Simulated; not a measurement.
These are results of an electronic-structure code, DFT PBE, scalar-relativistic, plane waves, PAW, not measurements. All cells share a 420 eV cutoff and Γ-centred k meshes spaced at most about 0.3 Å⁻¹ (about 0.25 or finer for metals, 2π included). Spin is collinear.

These are static total energies at zero pressure.

Two forms of La₂NbF₃ were relaxed alike.

1. (parallel moments up to 1.0 μB)

```xyz
6
Lattice="5.0116 0.0000 0.0000 0.0000 5.0116 0.0000 0.0000 0.0000 4.6283" Properties=species:S:1:pos:R:3 pbc="T T T"
La    0.0000    2.5058    0.0000
La    2.5058    0.0000    0.0000
Nb    2.5058    2.5058    2.3142
F     2.5058    2.5058    0.0000
F     0.0000    0.0000    1.1073
F     0.0000    0.0000    3.5210
```

2. (parallel moments up to 1.8 μB)

```xyz
6
Lattice="-2.8862 2.8862 4.6920 2.8862 -2.8862 4.6920 2.8862 2.8862 -4.6920" Properties=species:S:1:pos:R:3 pbc="T T T"
La    0.0000    2.8862    0.0000
La    2.8862    0.0000    0.0000
Nb    0.0000    0.0000    4.6920
F     0.0000    2.8862    2.3460
F     2.8862    0.0000    2.3460
F     0.0000    0.0000    0.0000
```

Question: Which would you expect to be lower, and how large is the difference?

Answer: Cell 2 is lower, by 242 meV/atom. Cell 1 has space group P4/mmm (No. 123), 19.4 Å³/atom and no gap on its mesh; cell 2 has space group I4/mmm (No. 139), 26.1 Å³/atom and no gap. Counting F atoms around La and Nb (those within 1.25 times the shortest such distance or 1.15 times the sum of covalent radii, 1.27 where that leaves under three; a plus sign parts nearer from farther groups; the shortest distance is added where it exceeds 1.18 times the sum of covalent radii), cell 1 has La 2+4, Nb 2 and cell 2 has La 2+2, Nb 8+4 from 3.7 Å. The lower one is the more open, so pressure narrows the difference. Both come from invented guesses. The lowest form computed isn't among them: it has space group P6/mmm (No. 191), 20.0 Å³/atom and lies 66 meV/atom below the best shown. The two hold different spin states, and a Hubbard U can change their order.

The magnetic state reached may not be the lowest. Cells relaxed within their symmetry can be saddle points. Some candidate types were left out of the draw beforehand, so a known form may be missing.
